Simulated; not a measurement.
`CC(C)[O][AlH][Cl]` → `[AlH2][Cl]` + acetone at 400 K and 1 bar (β-hydride elimination).

Program: an electronic-structure code. Geometries: PBE0-D4/def2-TZVP. ΔE: electronic, gas phase. CBS: MP2 limit from def2 TZ/QZ plus the TZ coupled-cluster correction, frozen cores. This one scheme is used for every species. Each species was taken in one conformer, which may not be the lowest.

```
            species  CCSD(T)/CBS energy (Eh)  H − E (kJ/mol)  S (J/(mol·K))
`CC(C)[O][AlH][Cl]`               -896.06689           320.9          438.3
       `[AlH2][Cl]`               -703.04476            55.2          269.1
          `CC(C)=O`               -192.94016           245.2          326.6
```

H − E and S are ideal-gas, rigid-rotor, harmonic terms from PBE0-D4/def2-TZVP, for one conformer and one mirror image of each species. 1 Eh = 2625.50 kJ/mol, R = 8.31446 J/(mol·K).

Task: By hand: ΔE, ΔH, ΔS and ΔG.

Result: ΔE = (-703.04476) + (-192.94016) − (-896.06689) = 0.08197 Eh = 215.2 kJ/mol. Δ(H − E) = 55.2 + 245.2 − 320.9 = -20.5, so ΔH = 194.7 kJ/mol. ΔS = 269.1 + 326.6 − 438.3 = 157.4 J/(mol·K). ΔG = 194.7 − 400 × (157.4)/1000 = 131.7 kJ/mol.

Task: By hand: the equilibrium constant, and the temperature at which ΔG would vanish if ΔH and ΔS stayed fixed.

Result: log₁₀ K = −ΔG/(RT ln 10) = -17.2. ΔG = 0 at ΔH/ΔS = 1237 K.

The number of gas molecules changes by +1, which sets the sign of ΔS. A doubt of 5 kJ/mol in ΔE shifts log₁₀ K by 0.7 here. Other conformers and mirror images would add mixing entropy, several J/(mol·K) or more a flexible species. Modes under 60 cm⁻¹, often nearly free rotors, make the harmonic entropy too high. These are equilibria of isolated gas molecules and say nothing of rates. Largest T1 diagnostic: 0.013 (customary marks: 0.02 for closed shells, 0.045 for open ones).

Wall times of runs on species here (4 to 14 atoms): PBE0-D4/def2-TZVP relaxation (3 runs), 1.8 to 91 s each on 2 to 4 threads, plus one NVIDIA H100 GPU for one of the runs; PBE0-D4/def2-TZVP vibrational analysis (3 runs), 2.9 s to 2.3 min each on 2 to 4 threads, plus one NVIDIA H100 GPU for one of the runs. The processor was Arm Neoverse V1 (where recorded). Some hosts and some GPUs were shared with other jobs. The program was a development build.
